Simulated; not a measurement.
input.yaml

```yaml
crystal:
  lattice:
    - [2.6333939341, 0.0, 0.0]
    - [0.0, 2.6333939341, 0.0]
    - [0.0, 0.0, 2.6333939341]
  atoms:
    - { symbol: As, position: [0.0, 0.0, 0.0] }
hamiltonian:
  xc: revpbe
  pseudopotentials:
    kind: paw
    paw:
      As: "pseudopotentials/As.paw"
basis:
  ecutwfc: 420
  fft_grid_basis: typed
kpoints:
  mp_grid: { grid: [13, 13, 13], shift: [0, 0, 0] }
magnetization:
  spin_polarized: false
scf:
  occupations: { method: fermi_dirac, width: 0.1 }
  lower_state_search: "off"
output:
  stress: true
  write_density: true
  write_potential: true
  elf: true
  volumetric_format: npy
```

Output

```
Engine: dft, x86_64-unknown-linux-gnu
Pseudopotentials: kind: paw
Pseudopotential: As, paw, valence charge 15, recommended cutoff 420 eV (normal) 
Functional definition: revPBE
  parameter kappa = 1.245
  parameter beta = 0.06672455060314922
  exchange = pbe_x(kappa = kappa, mu = beta*pi^2/3)
  correlation = pbe_c(beta = beta)
Crystal: 1 atoms, lattice volume = 18.262 Å³
Basis set: ecut = 420 eV, 365 PW (Γ)
Bands: 12, of which v1, the nominal top of the filled ones, is band 8 counted from 1 (7 counted from 0)
Symmetry: 48 space group operations
Space group: Pm-3m (ITA 221), of the structure as read, at distance tolerance 2.6e-5 Å
k-points: 84 of 2197
Non-local potential: As, projectors of the file, l = 0: 2, l = 1: 2, l = 2: 3, l = 3: 1
PAW form: soft (Blöchl's): semilocal exchange-correlation on the pseudo side does not see the compensation charge
PAW frozen core: As, regenerated for the run's functional, and the local potential with it (the file was generated under x = pbe(κ = 0.804, μ = 0.2195149727645171), c = pbe(β = 0.06672455060314922))
PAW one-centre angular grid: As, 590 points (default); XC on 64 Gauss nodes
Initial density: superposition of atomic densities (neutral atoms: chi_scale 0, normalization atom), corrected by the library's trained network
Initial wavefunctions: pseudopotential atomic-orbital guess
Functional: x = revpbe(κ = 1.245, μ = 0.2195149727645171), c = pbe(β = 0.06672455060314922)
SCF iter   1: F=—  HF=-4860.102989 eV  |F-HF|=—  |Δ(HF+E_count)|=         —  Δρ=1.48e-3  dr2=1.80e-4  ethr=1.77e-3  ⟨swp⟩=5.1  Hψ=6016  notcnv=0
SCF iter   2: F=—  HF=-4860.102934 eV  |F-HF|=—  |Δ(HF+E_count)|=   5.45e-5  Δρ=9.58e-4  dr2=7.88e-5  ethr=1.20e-6  ⟨swp⟩=2.0  Hψ=2295  notcnv=0
SCF iter   3: F=—  HF=-4860.102998 eV  |F-HF|=—  |Δ(HF+E_count)|=   6.36e-5  Δρ=3.76e-4  dr2=1.39e-5  ethr=5.25e-7  ⟨swp⟩=1.8  Hψ=1063  notcnv=0
iter 4 did not close the SCF: its close was put off for the readings that it lacked (scf_convergence_deferred on its scf_iter line)
SCF iter   4: F=-4860.103012 eV  HF=-4860.103012 eV  |F-HF|=1.72e-8  |Δ(HF+E_count)|=   1.35e-5  Δρ=2.22e-5  dr2=6.66e-8  ethr=9.24e-8  ⟨swp⟩=2.0  Hψ=1191  notcnv=0
iter 5 did not close the SCF: its close was put off for the readings that it lacked (scf_convergence_deferred on its scf_iter line)
SCF iter   5: F=-4860.103012 eV  HF=-4860.103012 eV  |F-HF|=2.73e-9  |Δ(HF+E_count)|=   2.81e-8  Δρ=4.54e-6  dr2=3.67e-9  ethr=4.44e-10  ⟨swp⟩=2.0  Hψ=1212  notcnv=0
SCF iter   6: F=-4860.103012 eV  HF=-4860.103012 eV  |F-HF|=0.00e0  |Δ(HF+E_count)|=   1.76e-9  Δρ=4.85e-7  dr2=2.60e-11  ethr=2.45e-11  ⟨swp⟩=4.6  Hψ=4755  notcnv=0
SCF 1 converged in 6 iterations: F = -4860.103012 eV  dr2 = 2.60e-11
SCF converged after 6 iterations
Free energy (F): -4860.103012 eV
Harris-Foulkes:  -4860.103012 eV  (|F-HF|=0.00e0)
Internal energy: -4860.094657 eV  (E = F + TS)
E sigma→0 (E₀):  -4860.098834 eV
Entropy (-TS):   -0.008354 eV (-8.354 meV/atom)
Fermi energy:    13.292922 eV
--- Per-component energies (eV) ---
  E_band       = -194.952363
  E_kinetic    = 104.035732
  E_local      = -1475.362714  (includes V_loc(G=0)·N_el)
  E_nonlocal   = -671.549273
  E_hartree    = 847.066817
  E_xc         = -80.055138
  E_vxc        = -80.282716  (∫ρ·V_xc dr)
  E_paw        = -1838.668240  (= ΣΔE_a)
  E_vpaw       = 234.072792  (= ΣTr[D̂ρ^β])
  E_aug_tail   = 0.000010  (compensation charges beyond the density's cutoff)
  E_ewald      = -1745.393538
  E_core_change = -0.168315  (= ΣΔE_core)
  E_smearing   = -0.008354  (= −TS)
  E_closure    = 0.000000  (closes the sum)
  Σ components = -4860.103012   (vs F -4860.103012, Δ=0.00e0)
--- Stress (GPa, compression-positive) ---
       12.446336      -0.000000       0.000000
       -0.000000      12.446336       0.000000
        0.000000       0.000000      12.446336
  P = ⅓ Tr σ = 12.4463 GPa (124.463 kbar)
--- Band table (eV; the first three rows and the last of 84) ---
  k-point 0: bands = ["-22.9428", "-22.9428", "-22.8080", "-22.8080", "-22.8080", "-2.5418", "17.6604", "17.6604", "17.6604", "21.8265", "21.8265", "24.5124"]
  k-point 1: bands = ["-22.9425", "-22.9361", "-22.8100", "-22.8100", "-22.8078", "-2.4239", "16.1293", "17.7669", "17.7669", "21.9321", "22.9600", "25.2277"]
  k-point 2: bands = ["-22.9416", "-22.9175", "-22.8155", "-22.8155", "-22.8074", "-2.0729", "13.6062", "18.0786", "18.0786", "22.2455", "23.8967", "27.7333"]
  k-point 83: bands = ["-22.8810", "-22.8809", "-22.8809", "-22.7573", "-22.7573", "8.2715", "11.2028", "11.2028", "11.6283", "18.9736", "19.1898", "19.1898"]
```

The revPBE equation of state behind this needed 0.52 s of wall time on 2 threads (processor not recorded). The program was a development build.
